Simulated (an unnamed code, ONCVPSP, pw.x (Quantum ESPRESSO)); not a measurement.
## pw.x on fcc Zr: one setting changed

Potential: optimised norm-conserving Vanderbilt (ONCV), ONCVPSP 4.0.1.1 (patched build), PBE; core [Kr], reference 4d2 5s1.75 5p0.25; waves: 5s: rc 2.45 bohr, ncon 3, nbas 7, qcut 3.4 1/bohr, 2 projectors, debl 2.4 Ha; 5p: rc 3.40 bohr, ncon 4, nbas 7, qcut 2.5 1/bohr, 2 projectors, debl 1.9 Ha; 4d: rc 2.45 bohr, ncon 4, nbas 9, qcut 6.6 1/bohr, 1 projector; local part: polynomial inside 2.30 bohr (lpopt 5, dvloc0 1 Ha); core correction: polynomial model core, fcfact 0.7.

The reference run (k-mesh 13³, cutoffs 50/200 Ry, Fermi–Dirac 0.01 Ry, mixing_beta 0.4, conv_thr 1e-9, no spin) gives -0.36 GPa at 23.229 Å³/atom, where all-electron LAPW gives 0.31 GPa. This run, with its own iteration cap, changes conv_thr to 1e-18, a wrong or extreme entry chosen on purpose.

```
&control
  calculation='scf', prefix='x', pseudo_dir='./', outdir='./tmp', tstress=.true., disk_io='none'
/
&system
  ibrav=0, nat=1, ntyp=1, ecutwfc=50, ecutrho=200, nbnd=9,
  occupations='smearing', smearing='fd', degauss=0.01
/
&electrons
  conv_thr=1e-18, mixing_beta=0.4, electron_maxstep=70
/
ATOMIC_SPECIES
Zr 1.0 Zr.UPF
CELL_PARAMETERS angstrom
  0.00000000 2.26464521 2.26464521
  2.26464521 0.00000000 2.26464521
  2.26464521 2.26464521 0.00000000
ATOMIC_POSITIONS crystal
Zr 0.0000 0.0000 0.0000
K_POINTS automatic
13 13 13 0 0 0
```

```bash
pw.x < Zr.scf.in > Zr.scf.out
```

Task: How does the run end?

Result: It converges in 19 iterations; the free energy moves by +0.0 meV/atom and the pressure by +0.00 GPa. The result is that of the reference run.

```
Message from routine setup:
     using ibrav=0 with symmetry is DISCOURAGED, use correct ibrav instead
     lattice parameter (alat)  =       6.0522  a.u.
     unit-cell volume          =     156.7571 (a.u.)^3
     number of electrons       =         4.00
     number of Kohn-Sham states=            9
     kinetic-energy cutoff     =      50.0000  Ry
     charge density cutoff     =     200.0000  Ry
     scf convergence threshold =      1.0E-18
     Exchange-correlation= PBE
     number of k points=    84  Fermi-Dirac smearing, width (Ry)=  0.0100
     iteration #  1     ecut=    50.00 Ry     beta= 0.40
     total energy              =     -11.08122251 Ry
     estimated scf accuracy    <       0.01746119 Ry
     iteration #  2     ecut=    50.00 Ry     beta= 0.40
     total energy              =     -11.08009763 Ry
     estimated scf accuracy    <       0.00346971 Ry
     iteration #  3     ecut=    50.00 Ry     beta= 0.40
     total energy              =     -11.08065659 Ry
     estimated scf accuracy    <       0.00004485 Ry
     [... 13 iterations left out ...]
     iteration # 17     ecut=    50.00 Ry     beta= 0.40
     total energy              =     -11.08066637 Ry
     estimated scf accuracy    <          2.2E-18 Ry
     iteration # 18     ecut=    50.00 Ry     beta= 0.40
     total energy              =     -11.08066637 Ry
     estimated scf accuracy    <          2.3E-18 Ry
     iteration # 19     ecut=    50.00 Ry     beta= 0.40
     the Fermi energy is     8.1371 ev
!    total energy              =     -11.08066637 Ry
     estimated scf accuracy    <          1.8E-20 Ry
     smearing contrib. (-TS)   =      -0.00679769 Ry
     The total energy is F=E-TS. E is the sum of the following terms:
     one-electron contribution =       5.21973390 Ry
     hartree contribution      =       0.02565559 Ry
     xc contribution           =      -7.74853979 Ry
     ewald contribution        =      -8.57071838 Ry
     convergence has been achieved in  19 iterations
          total   stress  (Ry/bohr**3)                   (kbar)     P=       -3.62
     Message from routine punch:
     Nothing written, as per user request (disk_io='none')
```

The run took about 12 s on one core of a shared host (AMD EPYC 9R45 96-Core Processor, 96 threads, 376 GiB, load 73).

Quantum ESPRESSO was version 7.5.
